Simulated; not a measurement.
**Which starts lead to the lowest YTaTe2I cell?**

Level of theory: DFT PBE, scalar-relativistic, plane waves, PAW. The screen uses 420 eV, coarse Γ-centred meshes (up to 0.6 Å⁻¹ on the start cell), Gaussian smearing of 0.2 eV, tolerances of 0.08 eV/Å and 0.8 GPa and 16 steps at most, with the symmetry of each start kept. No spin polarisation. Energies are free energies per atom, good to about 0.1 eV/atom between metallic cells, end volumes are rough, and groups of ends are read at 0.1 Å.

The candidates are structure types from databases with the species swapped and random cells on Wyckoff sites, with guessed sizes.

```tsv
#	made from	sites	V start (Å³/atom)
1	SrLiAlSb2 cell (P3m1)	Y 1a; Ta 1b; Te 1b, 1a; I 1c	37.9
2	CeCuSi2Ni cell (I-4m2)	Y 2a; Ta 2c; Te 4e; I 2d	29.4
3	random sites (P4/nmm)	Y 2c; Ta 2c; Te 4f; I 2c	30.1
4	random sites (Imm2)	Y 2b; Ta 2b; Te 4d; I 2b	30.8
5	random sites (P4/mmm)	Y 1d; Ta 1a; Te 2h; I 1c	38.1
6	CsHgBr2Cl cell (P4/mmm)	Y 1d; Ta 1a; Te 2e; I 1c	30.8
7	random sites (P4/mmm)	Y 1d; Ta 1c; Te 2h; I 1a	37.4
8	random sites (P6_3/mmc)	Y 2c; Ta 2a; Te 4f; I 2b	36.1
9	random sites (P4/mmm)	Y 2g; Ta 1c, 1d; Te 4l; I 2e	29.6
10	random sites (Immm)	Y 2d; Ta 2b; Te 4j; I 2c	36.4
11	random sites (Pbam)	Y 2a; Ta 2b; Te 4g; I 2c	33.3
12	LaGe2PdRh cell (P4/nmm)	Y 2a; Ta 2c; Te 2b, 2c; I 2c	30.7
13	random sites (P4mm)	Y 1b; Ta 1a; Te 1a, 1a; I 1b	37.3
14	random sites (P6mm)	Y 1a; Ta 1a; Te 2b; I 1a	37.4
15	LaMnFeSi2 cell (I-4m2)	Y 2a; Ta 2d; Te 4e; I 2c	30.4
16	random sites (P2)	Y 1a; Ta 1b; Te 2e; I 1c	31.5
17	random sites (I4/mcm)	Y 4b; Ta 4c; Te 8h; I 4d	34.6
18	random sites (I4/mcm)	Y 4a; Ta 4c; Te 8h; I 4d	35.2
19	YPRu2C cell (Cmcm)	Y 4c; Ta 4c; Te 8f; I 4b	27.7
20	SrNbNO2 cell (P4/mmm)	Y 1a; Ta 1d; Te 2e; I 1c	28.4
21	random sites (R3m)	Y 3a; Ta 3a; Te 3a, 3a; I 3a	33.7
22	CeZnAgAs2 cell (P3m1)	Y 1b; Ta 1a; Te 1c, 1a; I 1c	30.7
23	random sites (P4/mmm)	Y 1c; Ta 1b; Te 2f; I 1d	37.2
24	LaNi2GeP cell (I4mm)	Y 2a; Ta 2a; Te 4b; I 2a	28.5
25	YSiOs2C cell (Cmcm)	Y 4c; Ta 4c; Te 8f; I 4a	29.4
26	random sites (Immm)	Y 2d; Ta 2b; Te 4i; I 2c	36.3
```

Question: Which candidates end lowest after the short relaxation, and how do the others rank?

Answer: The lowest end, though stopped early, has space group Cmcm (No. 63) and 30.3 Å³/atom; only candidate 25 reaches it. The lowest start before relaxing, candidate 1, ends close behind. 1 other end lies within 0.1 eV/atom of it, so the top isn't resolved yet.

```csv
#,E start (eV/atom),E end (eV/atom),end group,V end (Å³/atom),finished,same end as
25,1.85,0.00,Cmcm,30.3,stopped early,-
22,0.96,0.06,P3m1,30.3,stopped early,-
1,0.48,0.12,P3m1,35.2,stopped early,-
3,2.50,0.15,P4/nmm,34.1,yes,-
4,3.16,0.17,Imm2,37.6,stopped early,-
24,1.30,0.19,I4mm,37.3,yes,-
16,2.99,0.32,P2/m,31.8,stopped early,-
8,0.78,0.35,P6_3/mmc,26.2,yes,-
21,2.56,0.38,R3m,29.5,yes,-
19,2.31,0.42,Cmcm,28.0,stopped early,-
12,1.68,0.48,P4/nmm,44.7,stopped early,-
13,2.31,0.55,P4mm,33.2,stopped early,-
15,1.35,0.57,I-4m2,28.8,yes,-
2,1.35,0.57,I-4m2,28.9,yes,15
26,1.18,0.60,Immm,33.5,yes,-
20,0.74,0.63,P4/mmm,32.7,yes,-
10,1.53,0.66,Immm,38.6,yes,-
7,2.26,0.73,P4/mmm,37.3,yes,-
14,3.24,0.76,P6mm,40.9,stopped early,-
18,1.73,1.02,P4/mmm,38.5,yes,-
6,1.49,1.27,P4/mmm,38.2,yes,-
23,1.68,1.27,P4/mmm,38.8,yes,6
9,2.85,1.37,P4/mmm,35.8,yes,-
5,3.22,1.42,P4/mmm,39.4,yes,-
17,2.26,1.50,P4/mmm,38.6,yes,-
11,5.92,1.54,Cmmm,39.5,stopped early,-
```

Energies count from the lowest end; groups are read at 0.1 Å. Cells stopped early, at the step cap or the time limit, are upper bounds. Ends are matched loosely, so a merged end can be a slightly distorted copy, and ends listed apart can be strained forms of one structure.

Weakly bound directions are ill-defined at this level, which has no dispersion term (P4/nmm, I4mm), and this can change margins and order among such cells. These runs have no spin–orbit coupling, which can matter for I, Ta and Te. A magnetic state wasn't ruled out in cells without spin, among them P4/nmm, I4mm, R3m. The runs shown took about 78 CPU minutes on Arm Neoverse V1, a shared host. Some structure types and database cells were kept out of the candidates from the start, so a known form may be missing.
